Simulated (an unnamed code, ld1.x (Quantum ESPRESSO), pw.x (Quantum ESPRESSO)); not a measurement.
What a changed setting does to a pw.x run (sc Au)

Potential: norm-conserving Troullier–Martins (Kleinman–Bylander form), ld1.x (Quantum ESPRESSO) 7.5, PBE; core [Xe] 4f14, reference 5d10 6s1 6p0; waves: 6s (bound): rc 2.15 bohr; 6p (bound, empty): rc 3.50 bohr; 5d (bound): rc 2.20 bohr; local part: all-electron potential smoothed inside 1.85 bohr (lloc = -2); core correction: none.

The reference run (k-mesh 12³, cutoffs 75/300 Ry, Fermi–Dirac 0.01 Ry, mixing_beta 0.4, conv_thr 1e-9, no spin) gives -1.00 GPa at 20.793 Å³/atom, where all-electron LAPW gives -0.30 GPa. This run, with its own iteration cap, changes nosym to true.

```
&control
  calculation='scf', prefix='x', pseudo_dir='./', outdir='./tmp', tstress=.true., disk_io='none'
/
&system
  ibrav=0, nat=1, ntyp=1, ecutwfc=75, ecutrho=300, nbnd=13,
  occupations='smearing', smearing='fd', degauss=0.01, nosym=.true.
/
&electrons
  conv_thr=1e-09, mixing_beta=0.4, electron_maxstep=50
/
ATOMIC_SPECIES
Au 1.0 Au.UPF
CELL_PARAMETERS angstrom
  2.74982919 0.00000000 0.00000000
  0.00000000 2.74982919 0.00000000
  0.00000000 0.00000000 2.74982919
ATOMIC_POSITIONS crystal
Au 0.0000 0.0000 0.0000
K_POINTS automatic
12 12 12 0 0 0
```

```bash
pw.x < Au.scf.in > Au.scf.out
```

Q: How does the run end?

A: It converges in 7 iterations; the free energy moves by +0.0 meV/atom and the pressure by +0.00 GPa. The result is that of the reference run.

```
lattice parameter (alat)  =       5.1964  a.u.
     unit-cell volume          =     140.3181 (a.u.)^3
     number of electrons       =        11.00
     number of Kohn-Sham states=           13
     kinetic-energy cutoff     =      75.0000  Ry
     charge density cutoff     =     300.0000  Ry
     scf convergence threshold =      1.0E-09
     Exchange-correlation= PBE
     number of k points=   868  Fermi-Dirac smearing, width (Ry)=  0.0100
     iteration #  1     ecut=    75.00 Ry     beta= 0.40
     total energy              =     -66.56261231 Ry
     estimated scf accuracy    <       0.07670158 Ry
     iteration #  2     ecut=    75.00 Ry     beta= 0.40
     total energy              =     -66.57637287 Ry
     estimated scf accuracy    <       0.00038832 Ry
     iteration #  3     ecut=    75.00 Ry     beta= 0.40
     total energy              =     -66.57654556 Ry
     estimated scf accuracy    <       0.00016424 Ry
     iteration #  4     ecut=    75.00 Ry     beta= 0.40
     total energy              =     -66.57655674 Ry
     estimated scf accuracy    <       0.00000450 Ry
     iteration #  5     ecut=    75.00 Ry     beta= 0.40
     total energy              =     -66.57655717 Ry
     estimated scf accuracy    <       0.00000033 Ry
     iteration #  6     ecut=    75.00 Ry     beta= 0.40
     total energy              =     -66.57655721 Ry
     estimated scf accuracy    <       0.00000003 Ry
     iteration #  7     ecut=    75.00 Ry     beta= 0.40
     the Fermi energy is    11.6055 ev
!    total energy              =     -66.57655722 Ry
     estimated scf accuracy    <          7.0E-10 Ry
     smearing contrib. (-TS)   =      -0.00147985 Ry
     The total energy is F=E-TS. E is the sum of the following terms:
     one-electron contribution =      -0.29455849 Ry
     hartree contribution      =      10.27859964 Ry
     xc contribution           =     -10.49195557 Ry
     ewald contribution        =     -66.06716295 Ry
     convergence has been achieved in   7 iterations
          total   stress  (Ry/bohr**3)                   (kbar)     P=       -9.98
     Message from routine punch:
     Nothing written, as per user request (disk_io='none')
```

The run took about 2.6 min on one core of a shared host (Neoverse-V1, 32 threads, 247 GiB, load 14).
